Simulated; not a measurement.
# InSb: a single-point run

The task is a single-point run on InSb. The structure is shown as the input types it. The cell is built on a prototype (rocksalt) and needn't be the phase found in nature.

Program: an electronic-structure code. Level of theory: density functional or hybrid calculation with the settings of its input, plane waves (as first typed). These are calculated values, not measurements.

## 1. The structure to begin with

It takes space group Fm-3m (No. 225, cubic). The conventional cell has a = 6.084 Å, b = 6.084 Å, c = 6.084 Å, α = 90.00°, β = 90.00°, γ = 90.00°. In (site symmetry m-3m) is surrounded by 6 Sb at 3.04 Å. Around Sb (site symmetry m-3m) lie 6 In at 3.04 Å.

As a file:

```cif
data_structure
_symmetry_space_group_name_H-M 'P 1'
_symmetry_Int_Tables_number 1
_cell_length_a 4.3023
_cell_length_b 4.3023
_cell_length_c 4.3023
_cell_angle_alpha 60.000
_cell_angle_beta 60.000
_cell_angle_gamma 60.000
_cell_volume 56.31
loop_
_atom_site_label
_atom_site_type_symbol
_atom_site_fract_x
_atom_site_fract_y
_atom_site_fract_z
_atom_site_occupancy
In1 In 0.00000 0.00000 0.00000 1
Sb1 Sb 0.50000 0.50000 0.50000 1
```

## 2. The run

The input, input.yaml:

```yaml
crystal:
  lattice:
    - [0.0, 3.0422106271, 3.0422106271]
    - [3.0422106271, 0.0, 3.0422106271]
    - [3.0422106271, 3.0422106271, 0.0]
  atoms:
    - { symbol: In, position: [0.0, 0.0, 0.0] }
    - { symbol: Sb, position: [0.5, 0.5, 0.5] }
kpoints:
  mp_grid: { grid: [6, 6, 6] }
hamiltonian:
  xc: pbe
scf:
  occupations: { method: fermi_dirac, width: 0.02 }
  n_extra_bands: 4
  max_iter: 84
output:
  forces: true
  stress: true
  eigenvalues: true
basis:
  ecutwfc: 40
```

Run with:

```bash
dft run input.yaml --threads 4 --pin off --max-ram 3686MiB --backend cpu --events-out ev --progress --plain --runs-dir out
```

**Question.** How will this run end, and is anything wrong with its input?

The run converged and reported no error, with warnings (cutoff below recommended). It gives a pressure of -903 GPa, which is large.

In the input, basis.ecutwfc is 40. The cutoff lies far under what these potentials need. The potentials' recommended cutoff is 420 eV.

Run again and compare: delete basis.ecutwfc (the default then holds).

Time and hardware: of two timed runs behind this (inputs of 2 atoms), the shorter took 1.9 s of wall time and the longer 2.9 s, on 4 threads (processor not recorded). Among them: PBE single point, 2.9 s. The program was a development build.
